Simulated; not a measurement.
Cr2N (Fm-3m)

Theory: DFT PBE, scalar-relativistic, plane waves, PAW.

Plane waves to 420 eV, a k mesh through Γ of 16×16×16 on the computed 3-atom cell and Gaussian smearing (0.10 eV); no spin polarisation.

The structure is relaxed at this level of theory with its symmetry kept, and needn't be the ground state of this composition.

```
CELL_PARAMETERS angstrom
0.00000 2.42724 2.42724
2.42724 0.00000 2.42724
2.42724 2.42724 0.00000
ATOMIC_POSITIONS crystal
Cr 0.25000 0.25000 0.25000
Cr 0.75000 0.75000 0.75000
N 0.00000 0.00000 0.00000
```

Formation energy from the elements' standard states (uncorrected)?

+0.342 eV/atom.

Kohn–Sham band gap?

none (metal).

Density of states at the Fermi level?

3.6 states/eV per cell.

Orbital (Löwdin) character within 0.5 eV of the Fermi level?

Cr 3d 93 %.

Bader charge by site (e)?

Cr (2 in the cell) 0.75, N (1 in the cell) -1.51.

A magnetic start lost its moments in a first run, so spin was left out; other magnetic orders weren't tried.

The cell was found from a structure generator's guess, not taken from experiment. Löwdin shares on free-atom orbitals overweight diffuse shells.

Wall times with 3 atoms in the input, where recorded: PBE single point (2 runs), 2.2 to 33 s each; PBE cell relaxation, 21 s. They ran on one thread of Arm Neoverse V1. This isn't a like-for-like benchmark. The hosts were shared, so the times are rough. The program was a development build.
